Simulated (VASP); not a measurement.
# From VASP inputs to the unnamed code: HgSe (distorted zincblende)

INCAR

```
NELM = 120
ENCUT = 520
SIGMA = 0.02
LCHARG = .FALSE.
EDIFF = 1E-7
ISIF = 2
NBANDS = 16
PREC = Accurate
LREAL = .FALSE.
IBRION = -1
NSW = 0
ISMEAR = -1
GGA = PS
LWAVE = .FALSE.
LASPH = .TRUE.
```

KPOINTS

```
KPOINTS created by Atomic Simulation Environment
0
Gamma
6 6 6
0 0 0
```

POSCAR

```
Hg Se
 1.0000000000000000
     0.0379000000000000    3.0049000000000001    3.0329999999999999
     3.0796000000000001   -0.0546000000000000    3.1255000000000002
     3.0387000000000000    3.0565000000000002   -0.0137000000000000
 Hg  Se
   1   1
Cartesian
  3.1337513800000001  2.9670174999999999  6.1460816199999995
  1.5367995200000000  1.4558246399999999  1.5018019400000000
```

VASP ran with the recommended PBE PAW datasets (18 valence electrons in the cell).

Problem. Translate these files to an unnamed-code input.

Solution. 

```yaml
crystal:
  lattice:
    - [0.0379, 3.0049, 3.033]
    - [3.0796, -0.0546, 3.1255]
    - [3.0387, 3.0565, -0.0137]
  atoms:
    - { symbol: Hg, position: [0.998, 0.998, 0.0074] }
    - { symbol: Se, position: [0.237, 0.2516, 0.2478] }
kpoints:
  mp_grid: { grid: [6, 6, 6] }
hamiltonian:
  xc: pbesol
scf:
  occupations: { method: fermi_dirac, width: 0.02 }
  n_extra_bands: 4
output:
  forces: true
  stress: true
  eigenvalues: true
```

Other inputs would serve too.

|  | VASP | unnamed code |
| --- | --- | --- |
| gap between bands v and c on the k mesh | 0.05 eV | 0.04 eV |
| least direct gap on the k mesh | 0.05 eV | 0.04 eV |
| pressure | 0.8 GPa | 0.5 GPa |
| largest force | 0.30 eV/Å | 0.28 eV/Å |

Datasets and cutoffs are each program's own. VASP's cell holds 18 valence electrons and the unnamed code's 36. The unnamed code's stress includes a Pulay correction; VASP's doesn't.

Cost: the PBEsol single point behind this (2 atoms in its input) needed 31 s of wall time on one MPI rank of Intel Xeon 6975P-C. Command: `mpirun -np 1 vasp_std`. The host was shared with other jobs.
